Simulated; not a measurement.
Computed with DFT PBE, scalar-relativistic, plane waves, PAW, and for the lanthanide a 4f-in-core norm-conserving potential. Settings: cutoff 690 eV, Γ-centred meshes spaced at most about 0.3 Å⁻¹, and about 0.25 Å⁻¹ or finer for metals (2π included), Gaussian smearing. No spin polarisation in the final relaxations.

These are static total energies at zero pressure. All come from trial cells, and lower structures may exist.

Task: These unrelaxed guesses for SmMg3Al are each relaxed within their symmetry. Order them by the energy at which they end, lowest first.
A.

```cif
data_structure
_symmetry_space_group_name_H-M 'Pm-3m'
_symmetry_Int_Tables_number 221
_cell_length_a 4.3046
_cell_length_b 4.3046
_cell_length_c 4.3046
_cell_angle_alpha 90.000
_cell_angle_beta 90.000
_cell_angle_gamma 90.000
_cell_volume 79.76
loop_
_atom_site_label
_atom_site_type_symbol
_atom_site_symmetry_multiplicity
_atom_site_Wyckoff_symbol
_atom_site_fract_x
_atom_site_fract_y
_atom_site_fract_z
_atom_site_occupancy
Sm1 Sm 1 a 0.00000 0.00000 0.00000 1
Mg1 Mg 3 d 0.00000 0.00000 0.50000 1
Al1 Al 1 b 0.50000 0.50000 0.50000 1
```

B.

```cif
data_structure
_symmetry_space_group_name_H-M 'P4/mmm'
_symmetry_Int_Tables_number 123
_cell_length_a 3.8433
_cell_length_b 3.8433
_cell_length_c 7.8787
_cell_angle_alpha 90.000
_cell_angle_beta 90.000
_cell_angle_gamma 90.000
_cell_volume 116.37
loop_
_atom_site_label
_atom_site_type_symbol
_atom_site_symmetry_multiplicity
_atom_site_Wyckoff_symbol
_atom_site_fract_x
_atom_site_fract_y
_atom_site_fract_z
_atom_site_occupancy
Sm1 Sm 1 a 0.00000 0.00000 0.00000 1
Mg1 Mg 2 g 0.00000 0.00000 0.36667 1
Mg2 Mg 1 d 0.50000 0.50000 0.50000 1
Al1 Al 1 c 0.50000 0.50000 0.00000 1
```

C.

```cif
data_structure
_symmetry_space_group_name_H-M 'Pm-3m'
_symmetry_Int_Tables_number 221
_cell_length_a 4.3256
_cell_length_b 4.3256
_cell_length_c 4.3256
_cell_angle_alpha 90.000
_cell_angle_beta 90.000
_cell_angle_gamma 90.000
_cell_volume 80.93
loop_
_atom_site_label
_atom_site_type_symbol
_atom_site_symmetry_multiplicity
_atom_site_Wyckoff_symbol
_atom_site_fract_x
_atom_site_fract_y
_atom_site_fract_z
_atom_site_occupancy
Sm1 Sm 1 b 0.50000 0.50000 0.50000 1
Mg1 Mg 3 d 0.50000 0.00000 0.00000 1
Al1 Al 1 a 0.00000 0.00000 0.00000 1
```

Result: C (ends in Pm-3m, antiperovskite type, 0 meV/atom), B (ends in P4/mmm, 221 meV/atom), A (ends in Pm-3m, 0.95 eV/atom). Even the lowest end lies +0.30 eV/atom against the elements.

Al stands nearly free of neighbours here, and without spin polarisation the energy of such atoms comes out too high. Cells relaxed within their symmetry can be saddle points. Some candidate types were left out of the draw beforehand, so a known form may be missing.

The lanthanide is trivalent by construction, without f bands, f moments or other valences. The reference runs of the other elements, and any phases without the lanthanide, used 420 eV, which shifts energies against them by under 10 meV/atom. The lanthanide's reference is the lowest of its hcp, dhcp and fcc cells.

Time and hardware: 3 of the runs behind this (PBE cell relaxation; inputs of 5 atoms) took 72 s to 4.4 min of wall time each, on one thread of AMD EPYC (Zen 3). Launch command: `dft run input.yaml --threads 1 --pin off --max-ram 2560MiB --backend cpu --events-out ev --progress --plain --runs-dir out`. The hosts were shared, so the times are rough. The program was a development build.
